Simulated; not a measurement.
Input and command of a calculation (plane waves; scalar-relativistic PAW potentials unless the input names others):

```yaml
crystal:
  lattice:
    - [2.212442, 2.219246, 4.447837]
    - [-2.22055, -2.212913, 4.448724]
    - [6.666536, -4.449641, 2.214887]
  atoms:
    - { symbol: "N", position: [0.9544713942, 0.761706698, 0.5960586487] }
    - { symbol: "N", position: [0.8429712378, 0.2461962446, 0.8074192018] }
    - { symbol: "N", position: [0.3490242001, 0.7496293956, 0.7966603597] }
    - { symbol: "N", position: [0.7493338126, 0.7505650287, 0.9949293713] }
    - { symbol: "N", position: [0.151899046, 0.742895206, 0.2055401518] }
    - { symbol: "N", position: [0.0503637252, 0.2507426195, 0.3970988609] }
    - { symbol: "N", position: [0.5430911965, 0.7477212734, 0.4083594846] }
    - { symbol: "N", position: [0.4588976922, 0.2537658217, 0.600008304] }
    - { symbol: "N", position: [0.2547574118, 0.24716426, 0.9904800471] }
    - { symbol: "N", position: [0.6378214293, 0.2569885533, 0.2070637492] }
    - { symbol: Sc, position: [0.9988011229, 0.9995465669, 0.0010889402] }
    - { symbol: Sc, position: [0.398165042, 0.9998432693, 0.2018428882] }
    - { symbol: Sc, position: [0.8007169823, 0.0021154619, 0.3998700443] }
    - { symbol: Sc, position: [0.4982222659, 0.4986796341, 0.999955507] }
    - { symbol: Sc, position: [0.8986053377, 0.5001203292, 0.1997116203] }
    - { symbol: Ta, position: [0.1949074491, 0.0173414137, 0.6021753142] }
    - { symbol: Ta, position: [0.0927373781, 0.4980299278, 0.793809965] }
    - { symbol: Ta, position: [0.6078135253, 0.9949006804, 0.7964902361] }
    - { symbol: Ta, position: [0.289438723, 0.4978371939, 0.4065891928] }
    - { symbol: Ta, position: [0.7147754085, 0.4966347156, 0.6017797831] }
basis:
  ecutwfc: 420
kpoints:
  mp_grid: { grid: [1, 1, 1] }
hamiltonian:
  xc: pbe
scf:
  occupations: { method: gaussian, width: 0.1 }
  max_iter: 75
output:
  forces: true
  eigenvalues: true
  stress: true
```

```bash
dft run input.yaml --threads 4 --pin off --max-ram 9216MiB --backend cpu --events-out ev --progress --plain --runs-dir out
```

Abridged log:
```
Basis set: ecut = 420 eV, 4281 PW (Γ), exchange–correlation on 80×80×120 points (8 copies of the dense FFT grid, shifted against one another)
Bands: 105, of which v1, the nominal top of the filled ones, is band 85 counted from 1 (84 counted from 0)
Symmetry: 1 space group operations
k-points: 1
SCF iter   1: F=—  HF=-64204.706142 eV  |F-HF|=—  |Δ(HF+E_count)|=         —  Δρ=1.71e-2  dr2=6.31e-1  ethr=1.77e-3  ⟨swp⟩=5.0  Hψ=393  notcnv=0
SCF iter   2: F=—  HF=-64204.599444 eV  |F-HF|=—  |Δ(HF+E_count)|=   1.07e-1  Δρ=9.69e-3  dr2=2.08e-1  ethr=3.71e-4  ⟨swp⟩=1.0  Hψ=121  notcnv=0  defer=2
SCF iter   3: F=—  HF=-64204.553785 eV  |F-HF|=—  |Δ(HF+E_count)|=   4.57e-2  Δρ=1.23e-3  dr2=2.78e-3  ethr=1.23e-4  ⟨swp⟩=2.0  Hψ=188  notcnv=0  defer=2
SCF iter   4: F=—  HF=-64204.553970 eV  |F-HF|=—  |Δ(HF+E_count)|=   1.85e-4  Δρ=3.55e-4  dr2=2.39e-4  ethr=1.64e-6  ⟨swp⟩=2.0  Hψ=133  notcnv=0
automatic band count: iteration 4 solves 99 bands in place of 105: the levels show a gap, and the empty bands left out lie too high to hold charge; the band table lists the bands solved (type scf.n_extra_bands for more)
SCF iter   5: F=—  HF=-64204.553992 eV  |F-HF|=—  |Δ(HF+E_count)|=   2.23e-5  Δρ=8.49e-5  dr2=1.31e-5  ethr=1.41e-7  ⟨swp⟩=2.0  Hψ=136  notcnv=0
SCF iter   6: F=—  HF=-64204.553984 eV  |F-HF|=—  |Δ(HF+E_count)|=   8.08e-6  Δρ=2.00e-5  dr2=7.69e-7  ethr=7.68e-9  ⟨swp⟩=2.0  Hψ=143  notcnv=0  defer=4
SCF iter   7: F=-64204.553984 eV  HF=-64204.553984 eV  |F-HF|=9.45e-9  |Δ(HF+E_count)|=   1.13e-7  Δρ=4.37e-6  dr2=3.56e-8  ethr=5.88e-11  ⟨swp⟩=13.0  Hψ=416  notcnv=0
SCF 1 converged in 7 iterations: F = -64204.553984 eV  dr2 = 3.56e-8
SCF converged after 7 iterations
Free energy (F): -64204.553984 eV
Harris-Foulkes:  -64204.553984 eV  (|F-HF|=9.45e-9)
Internal energy: -64204.549491 eV  (E = F + TS)
E sigma→0 (E₀):  -64204.551737 eV
Entropy (-TS):   -0.004494 eV (-0.225 meV/atom)
Fermi energy:    17.594169 eV
--- Forces (eV/Å), atoms counted from 1 ---
  atom   1  N      0.29856093    -0.37765583    -0.46800224
  atom   2  N     -0.10240058     0.39468894     0.58461589
  atom   3  N     -0.31610500     0.08651073     0.07735688
  atom   4  N     -0.15329923     0.27042152    -0.26424311
  atom   5  N      0.22980087     0.09123013    -0.04103685
  atom   6  N      0.35468378    -0.27337897     1.03299414
  atom   7  N     -0.03674472     0.03291270    -0.24367127
  atom   8  N      0.15275657    -0.03624433    -0.70903475
  atom   9  N      0.03393172    -0.12748867     0.03019950
  atom  10  N     -0.20103892    -0.09436405    -0.09620490
  atom  11  Sc     0.83199183    -0.66173472     0.11536154
  atom  12  Sc    -0.29114903     0.54989390    -0.02553596
  atom  13  Sc    -0.93568993     0.87907474    -0.56906653
  atom  14  Sc     0.59260730    -0.81580045    -0.20631674
  atom  15  Sc    -0.49708861     0.19080337    -0.09143785
  atom  16  Ta     1.36876717     1.06572033    -0.73991226
  atom  17  Ta     1.02707282    -0.55672309     1.18293177
  atom  18  Ta     0.06858259    -0.82864451    -0.22350386
  atom  19  Ta    -1.38540605     1.56775057     1.50810031
  atom  20  Ta    -1.03985134    -1.35695106    -0.85357771
--- Stress (GPa, compression-positive) ---
       10.741173      -4.431204      -0.427387
       -4.431204      11.499132      -0.037906
       -0.427387      -0.037906     -10.644568
  P = ⅓ Tr σ = 3.8652 GPa (38.652 kbar)
```

Question: What is wrong with this input?

Answer: The fault is one k-point for a small cell (kpoints.mp_grid.grid: [7, 7, 4] → [1, 1, 1], the first being the value of the sound run). Setting it back cures it. The run converged all the same, with an energy at zero smearing 276 meV/atom above the reference's, pressure 3.87 GPa, largest force 2.579 eV/Å, gap on the mesh 0.36 eV, so convergence alone doesn't show that an input is right. A reference run from the same start on usual settings converged with pressure 0.10 GPa, largest force 0.136 eV/Å, no gap on the mesh.

The run took 1.1 s on 4 threads of Intel(R) Xeon(R) Platinum 8259CL CPU @ 2.50GHz (Skylake/Cascade Lake) (shared host), peak memory 0.47 GiB.